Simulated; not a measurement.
## SiMo3: a prediction, then the measurements

Computed with DFT PBE, scalar-relativistic, plane waves, PAW.

Settings: cutoff 420 eV, Γ-centred mesh 6×6×6 on the computed 8-atom cell, Gaussian smearing of 0.10 eV; no spin polarisation.

Relaxed structure:

```cif
data_structure
_symmetry_space_group_name_H-M 'P 1'
_symmetry_Int_Tables_number 1
_cell_length_a 4.9064
_cell_length_b 4.9064
_cell_length_c 4.9064
_cell_angle_alpha 90.000
_cell_angle_beta 90.000
_cell_angle_gamma 90.000
_cell_volume 118.11
loop_
_atom_site_label
_atom_site_type_symbol
_atom_site_fract_x
_atom_site_fract_y
_atom_site_fract_z
_atom_site_occupancy
Si1 Si 0.50000 0.50000 0.50000 1
Si2 Si 0.00000 0.00000 0.00000 1
Mo1 Mo 0.00000 0.50000 0.75000 1
Mo2 Mo 0.00000 0.50000 0.25000 1
Mo3 Mo 0.50000 0.25000 0.00000 1
Mo4 Mo 0.50000 0.75000 0.00000 1
Mo5 Mo 0.25000 0.00000 0.50000 1
Mo6 Mo 0.75000 0.00000 0.50000 1
```

| Quantity | Value |
| --- | --- |
| Space group | Pm-3n (No. 223) |
| Volume per atom | 14.76 Å³ |
| Formation energy from the elements' standard states (uncorrected) | -0.315 eV/atom |
| Kohn–Sham band gap | none (metal) |
| Density of states at the Fermi level | 4.2 states/eV per cell |
| Orbital (Löwdin) character within 0.5 eV of the Fermi level | Mo 4d 87 % |
| Bulk modulus | 247 GPa |
| Its pressure derivative | 4.4 |
| Bader charge by site (e) | Si (2 in the cell) -0.51, Mo (6 in the cell) 0.17 |

**Against measurements.**

A measured lattice constant a of SiMo3 is 4.89 Å (a printed reference work (data compilation, original work of 1950)); the calculated 4.906 Å exceeds it by 0.3 %. The calculation is for 0 K without zero-point motion.

The cell was reached from a generator's guess, though it ends in a space group that the part of the Crystallography Open Database at hand lists for this formula. Löwdin shares on free-atom orbitals overweight diffuse shells.

Wall times with 8 atoms in the input, where recorded: PBE cell relaxation (2 runs), 12 to 53 s each; PBE single point, 84 s. They ran on one thread of Intel Xeon at 2.7 GHz. Launch command: `dft run input.yaml --threads 1 --pin off --max-ram 2560MiB --backend cpu --events-out ev --progress --plain --runs-dir out`. Each time covers all that its run computed. The hosts were shared with other jobs. The program was a development build.
